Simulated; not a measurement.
**Structure relaxation of Ti3TeP4**

The calculation used an electronic-structure code, DFT PBE, scalar-relativistic, plane waves, PAW. Cutoff 420 eV, Γ-centred k mesh, Gaussian smearing, no spin polarisation in the final step.

The start puts Ti3TeP4 on the sites of a reported VCu3S4 cell (P-43m, No. 215), with Te in place of V, Ti in place of Cu, P in place of S, at a guessed volume.

```
Ti Te P
1.0
     5.50825    0.00000    0.00000
     0.00000    5.50825    0.00000
     0.00000    0.00000    5.50825
Ti Te P
3 1 4
Direct
  0.50000 0.00000 0.00000
  0.00000 0.50000 0.00000
  0.00000 0.00000 0.50000
  0.00000 0.00000 0.00000
  0.23500 0.23500 0.23500
  0.23500 0.76500 0.76500
  0.76500 0.76500 0.23500
  0.76500 0.23500 0.76500
```

Cell and atoms relax at zero pressure; the relaxation can't lower the symmetry of the start. After a coarse first stage the cell is made exact in the group found at 0.06 Å.

The zero of energy is the elements' standard structures at the same level; no fitted shifts are applied.

Q: Which crystal results?

A: It keeps P-43m (No. 215), but not the shape of the type it started on. Conventional cell: a = 5.368 Å. Ti has 4 P at 2.55 Å and 2 Te at 2.68 Å; Te is coordinated by 6 Ti at 2.68 Å and 4 P at 2.86 Å; around P lie 3 Ti at 2.55 Å, 1 Te at 2.86 Å and 3 P at 2.92 Å.

Space group P-43m (No. 215). a = 5.368 Å, b = 5.368 Å, c = 5.368 Å, α = 90.00°, β = 90.00°, γ = 90.00°
```
atom site symmetry x y z
  Ti    3d     -42.m  0.5000  0.0000  0.0000
  Te    1a      -43m  0.0000  0.0000  0.0000
   P    4e       .3m  0.3077  0.3077  0.3077
```

Q: What are its volume, energy, density and gap?

A: The volume per atom is 19.33 Å³ and the density is 4.24 g/cm³. The energy over the elements is -0.15 eV/atom and the gap on the 8×8×8 mesh is 0 eV (a metal).

The final run used a 8×8×8 mesh on its 8-atom cell and 0.10 eV smearing. The k mesh leaves about 4 meV/atom of noise in metals. Spin–orbit coupling is left out. A structure relaxed within its symmetry needn't be a true minimum.

Cost: 3 runs of about 2.2 core-minutes in all, on Arm Neoverse V2 (shared hosts).